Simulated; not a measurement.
# P: the cell at several levels of theory

One table from this session's results is given with a row withheld; the runs are named, their logs left out.

The runs shown are made with an electronic-structure code. PAW datasets, plane waves, zero pressure. Note: simulated data, non-magnetic, for a generated structure that need not be the stable one.

### The structure to begin with

In-plane lattice: a = 4.383 Å, b = 3.164 Å, γ = 90.0°; thickness between the outer nuclei 2.01 Å. P has 3 P at 2.11–2.16 Å.

Structure file:

```
CELL_PARAMETERS angstrom
4.38305 0.00000 0.00000
0.00000 3.16435 0.00000
0.00000 0.00000 19.00000
ATOMIC_POSITIONS crystal
P 0.09000 0.00000 0.55289
P 0.41000 0.50000 0.55289
P 0.59000 0.50000 0.44711
P 0.91000 0.00000 0.44711
```
Periodic in the plane only; c spans the vacuum.

The first run:

Input file input.yaml:

```yaml
crystal:
  lattice:
    - [4.3830517, 0.0, 0.0]
    - [0.0, 3.16434952, 0.0]
    - [0.0, 0.0, 19.0]
  atoms:
    - { symbol: P, position: [0.09, 0.0, 0.5528891989] }
    - { symbol: P, position: [0.41, 0.5, 0.5528891989] }
    - { symbol: P, position: [0.59, 0.5, 0.4471108011] }
    - { symbol: P, position: [0.91, 0.0, 0.4471108011] }
  periodic: [true, true, false]
kpoints:
  mp_grid: { grid: [6, 8, 1] }
hamiltonian:
  xc: pbe
scf:
  occupations: { method: fermi_dirac, width: 0.02 }
relax:
  f_tol: 0.005
  cell: {}
```

Started as:

```sh
> dft run input.yaml --threads 4 --pin off --max-ram 7372MiB --backend cpu --events-out ev --progress --plain --runs-dir out
```

Among the steps run: Relaxing with PBE; Relaxing with r2SCAN; Relaxation with PBEsol; Relaxation with LDA; Relaxation with HSE06.

One of the session's tables, all rows but one given; the rest of the session is left out.

```
 level  a (Å)  b (Å)  area (Å²/atom)
   PBE      ?      ?               ?
r2SCAN  4.627  3.292           3.808
PBEsol  4.445  3.283           3.648
   LDA  4.373  3.271           3.577
 HSE06  4.579  3.289           3.765
```

**Question.** Estimate the row for PBE.

The run gave: a (Å): 4.627; b (Å): 3.304; area (Å²/atom): 3.822.

In words: The first relaxation changed the area by +10.2 % from the start. LDA gives the smallest cell and PBE the largest; they differ by 6.9 % in area, a mean of 3.4 % in length. The meshes differ: PBE 6×8×1, r2SCAN 6×8×1, PBEsol 6×8×1, LDA 6×8×1, HSE06 4×6×1.

To keep in mind: Warnings in the runs' records: slab cell height set.

Wall-clock times with 4 atoms in the input: LDA relaxation, 12 s; PBEsol relaxation, 13 s; PBE relaxation, 18 s; r2SCAN relaxation, 25 s; HSE06 relaxation, 6.6 min. They ran on 4 threads of Intel Xeon Platinum 8375C (Ice Lake). The times give a sense of scale, and aren't a controlled comparison. The hosts were shared, so the times are rough. The program was a development build.
